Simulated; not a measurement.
The calculation used DFT PBE, scalar-relativistic, plane waves, PAW. Settings: cutoff 420 eV, Γ-centred meshes spaced at most about 0.3 Å⁻¹, and about 0.25 Å⁻¹ or finer for metals (2π included), Gaussian smearing. No spin polarisation in the final relaxations.

These are static total energies at zero pressure. All come from trial cells, and lower structures may exist.

Question: These unrelaxed guesses for SrAuN₂ are each relaxed within their symmetry. Order them by the energy at which they end, lowest first.
A.

```xyz
4
Lattice="3.6292 0.0000 0.0000 0.0000 3.6292 0.0000 0.0000 0.0000 5.7864" Properties=species:S:1:pos:R:3 pbc="T T T"
Sr    0.0000    0.0000    0.0000
Au    1.8146    1.8146    2.8932
N     0.0000    0.0000    3.9085
N     0.0000    0.0000    1.8779
```

B.

```xyz
4
Lattice="4.6124 0.0000 0.0000 -2.3062 3.9945 0.0000 0.0000 0.0000 4.2666" Properties=species:S:1:pos:R:3 pbc="T T T"
Sr    0.0000    0.0000    0.0000
Au    2.3062    1.3315    2.1333
N     0.0000    2.6630    2.9466
N     0.0000    2.6630    1.3200
```

C.

```xyz
4
Lattice="2.0599 1.1893 5.1942 -2.0599 1.1893 5.1942 0.0000 -2.3786 5.1942" Properties=species:S:1:pos:R:3 pbc="T T T"
Sr    0.0000    0.0000    7.7914
Au    0.0000    0.0000    0.0000
N     0.0000    0.0000    1.2773
N     0.0000    0.0000   14.3054
```

Answer: B (ends in P-6m2, 0 meV/atom), A (ends in P4/mmm, 288 meV/atom), C (ends in R-3m, 0.46 eV/atom).

These runs have no spin–orbit coupling, which can matter for Au. A magnetic state wasn't ruled out in cells without spin, among them P4/mmm. Cells relaxed within their symmetry can be saddle points. Some structure types and database cells were kept out of the candidates from the start, so a known form may be missing.

Cost: 3 of the runs behind this (PBE cell relaxation; inputs of 4 atoms) took 67 s to 3 min of wall time each, on one thread of Arm Neoverse V1. Launch command: `dft run input.yaml --threads 1 --pin off --max-ram 2560MiB --backend cpu --events-out ev --progress --plain --runs-dir out`. The hosts were shared, so the times are rough. The program was a development build.
